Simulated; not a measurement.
Start of a relaxation of TmGa3Hg3As2N4:

```cif
data_structure
_symmetry_space_group_name_H-M 'P1'
_symmetry_Int_Tables_number 1
_cell_length_a 3.7293
_cell_length_b 7.5311
_cell_length_c 9.2658
_cell_angle_alpha 101.527
_cell_angle_beta 101.595
_cell_angle_gamma 90.206
_cell_volume 249.53
loop_
_atom_site_label
_atom_site_type_symbol
_atom_site_symmetry_multiplicity
_atom_site_Wyckoff_symbol
_atom_site_fract_x
_atom_site_fract_y
_atom_site_fract_z
_atom_site_occupancy
Tm1 Tm 1 a 0.80831 0.91962 0.63326 1
Ga1 Ga 1 a 0.81066 0.41547 0.64414 1
Ga2 Ga 1 a 0.16807 0.59316 0.36075 1
Ga3 Ga 1 a 0.17235 0.10615 0.36205 1
Hg1 Hg 1 a 0.59957 0.30744 0.22490 1
Hg2 Hg 1 a 0.59780 0.82775 0.22059 1
Hg3 Hg 1 a 0.98614 0.48796 0.99745 1
As1 As 1 a 0.49255 0.65348 0.00024 1
As2 As 1 a 0.83209 0.16196 0.99983 1
N1 N 1 a 0.24394 0.38491 0.50734 1
N2 N 1 a 0.23752 0.87928 0.49443 1
N3 N 1 a 0.73941 0.63088 0.49957 1
N4 N 1 a 0.74123 0.13266 0.49973 1
```

These are results of an electronic-structure code, DFT PBE, scalar-relativistic, plane waves, PAW, and for the lanthanide a 4f-in-core norm-conserving potential, not measurements. Cutoff 690 eV, Gaussian smearing, Γ-centred meshes. Cell and atoms relax first on a coarse mesh, the cell is then made exact in the group found at 0.06 to 0.08 Å, and last on a converged mesh; the steps can't lower the symmetry of their start. No spin polarisation.

A guess keeps its type if space group and coordination stay and the shape of the cell changes little (axis ratios within about 15 %, angles within 6°); the volume may change.

Task: Does this structure survive the relaxation?

Result: It doesn't keep its type. The symmetry stays P1 (No. 1). The volume per atom grows by 6.7 %, from 19.2 to 20.5 Å³. The shortest distance goes from 2.16 Å (Hg–As) to 1.90 Å (Ga–N). Counting neighbours within 15 % of an atom's shortest distance, the start has As 2/3, Ga 4, Hg 1/2/3, N 4, Tm 4 and the end As 2/4, Ga 3/4, Hg 1/2, N 3/4, Tm 3. In detail, at the end Tm is surrounded by 3 N at 2.14–2.25 Å, 2 Ga at 2.98 Å and 2 As at 2.99–3.11 Å; around Ga on its first site lie 3 N at 1.90–1.94 Å and 1 N at 2.14 Å; around Hg on its first site lie 1 Ga at 2.54 Å and 1 As at 2.60 Å; around As on its first site lie 1 Hg at 2.51 Å, 2 Hg at 2.83–2.90 Å and 1 Tm at 3.11 Å; N on its first site is surrounded by 3 Ga at 1.94–1.98 Å and 1 Hg at 2.28 Å; 8 more sites not described.

Space group P1 (No. 1). a = 3.363 Å, b = 8.241 Å, c = 9.982 Å, α = 105.61°, β = 91.80°, γ = 90.18°
| atom | site | symmetry | x | y | z |
| --- | --- | --- | --- | --- | --- |
| Tm | 1a | 1 | 0.2957 | 0.8246 | 0.6887 |
| Ga | 1a | 1 | 0.2826 | 0.2109 | 0.5578 |
| Ga | 1a | 1 | 0.7734 | 0.8554 | 0.4503 |
| Ga | 1a | 1 | 0.7779 | 0.4578 | 0.4945 |
| Hg | 1a | 1 | 0.6110 | 0.7531 | 0.1914 |
| Hg | 1a | 1 | 0.2779 | 0.2545 | 0.1902 |
| Hg | 1a | 1 | 0.8092 | 0.4054 | 0.8660 |
| As | 1a | 1 | 0.2967 | 0.1545 | 0.9294 |
| As | 1a | 1 | 0.3239 | 0.6884 | 0.9374 |
| N | 1a | 1 | 0.7902 | 0.3180 | 0.6284 |
| N | 1a | 1 | 0.7846 | 0.6966 | 0.5746 |
| N | 1a | 1 | 0.2782 | 0.9730 | 0.5295 |
| N | 1a | 1 | 0.2691 | 0.3513 | 0.4061 |

The last run used a 10×4×4 mesh (in the run's order of axes) for its 13-atom cell and Gaussian smearing of 0.10 eV. Spin–orbit coupling, which can matter for Hg, is left out. A later test with randomly moved atoms came back to the same energy, though modes that don't fit the test's cell weren't probed.

The lanthanide is trivalent by construction, without f bands, f moments or other valences.

In counts of neighbours, a slash parts the counts of unlike sites.

Cost: of two of the runs behind this (PBE cell relaxation; inputs of 13 atoms), the shorter took 13 min of wall time and the longer 35 min, on one thread of Intel Xeon 6975P-C (Granite Rapids). Launch command: `dft run input.yaml --threads 1 --pin off --max-ram 2816MiB --backend cpu --events-out ev --progress --plain --runs-dir out`. The hosts were shared, so the times are rough. The program was a development build.
